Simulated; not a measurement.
Computed with an electronic-structure code, DFT PBE, scalar-relativistic, plane waves, PAW. Cutoff 420 eV, Γ-centred meshes of about 0.25 Å⁻¹ or finer for metals and 0.3 Å⁻¹ for insulators (2π included), Gaussian smearing. No spin polarisation.

Temperature and zero-point effects are left out.

Two relaxed structures of ZrInSe₃:

A.

```
CELL_PARAMETERS angstrom
3.45461 1.99452 6.51424
-3.45461 1.99452 6.51424
0.00000 -3.98904 6.51424
ATOMIC_POSITIONS crystal
Zr 0.84110 0.84110 0.84110
Zr 0.15890 0.15890 0.15890
In 0.63743 0.63743 0.63743
In 0.36257 0.36257 0.36257
Se 0.96334 0.56846 0.21497
Se 0.21497 0.96334 0.56846
Se 0.56846 0.21497 0.96334
Se 0.03666 0.43154 0.78502
Se 0.78502 0.03666 0.43154
Se 0.43154 0.78502 0.03666
```

B.

```
CELL_PARAMETERS angstrom
3.51022 2.02663 6.52809
-3.51022 2.02663 6.52809
0.00000 -4.05326 6.52809
ATOMIC_POSITIONS crystal
Zr 0.66467 0.66467 0.66467
Zr 0.33533 0.33533 0.33533
In 0.92690 0.92690 0.92690
In 0.07310 0.07310 0.07310
Se 0.53195 0.29789 0.92018
Se 0.92018 0.53195 0.29789
Se 0.29789 0.92018 0.53195
Se 0.70211 0.07982 0.46805
Se 0.07982 0.46805 0.70211
Se 0.46805 0.70211 0.07982
```

Question: Which would you expect to be lower, and how large is the difference?

Answer: A is lower, by 19 meV/atom. A has the ilmenite type, space group R-3 (No. 148), 26.9 Å³/atom and no gap on its mesh; B has space group R-3 (No. 148), 27.9 Å³/atom and a gap of 0.61 eV. Counting Se atoms around In and Zr (those within 1.25 times the shortest such distance or 1.15 times the sum of covalent radii; a plus sign parts nearer from farther groups), A has Zr 6, In 3+3 and B has Zr 6, In 3. In A, Zr has 6 Se at 2.68–2.74 Å; In has 3 Se at 2.80 Å and 3 Se at 3.06 Å; Se is surrounded by 2 Zr at 2.68–2.74 Å, 1 In at 2.80 Å and 1 In at 3.06 Å. In B, Zr is surrounded by 6 Se at 2.72–2.74 Å; In has 3 Se at 2.70 Å and 1 In at 2.86 Å; Se has 1 In at 2.70 Å and 2 Zr at 2.72–2.74 Å. Both come from trial cells of a structure search.

For metals, differences of a few meV/atom aren't resolved. No dispersion correction is applied, so the spacing and binding between layers, chains or molecules are poorly described (R-3 at 27.9 Å³/atom), and this can change margins and order among such cells. Kohn–Sham gaps at this level usually fall short of measured ones. Trial moments fell under 0.15 μB along the way in R-3; another start might hold them. Cells relaxed within their symmetry can be saddle points.

Wall-clock times with 10 atoms in the input, where recorded: PBE single point, 68 s; PBE cell relaxation (2 runs), 14 min each. They ran on one thread of Intel Xeon at 2.5 GHz (Skylake/Cascade Lake). Launch command: `dft run input.yaml --threads 1 --pin off --max-ram 2560MiB --backend cpu --events-out ev --progress --plain --runs-dir out`. Each time covers all that its run computed. The hosts were shared, and the program was a development build.
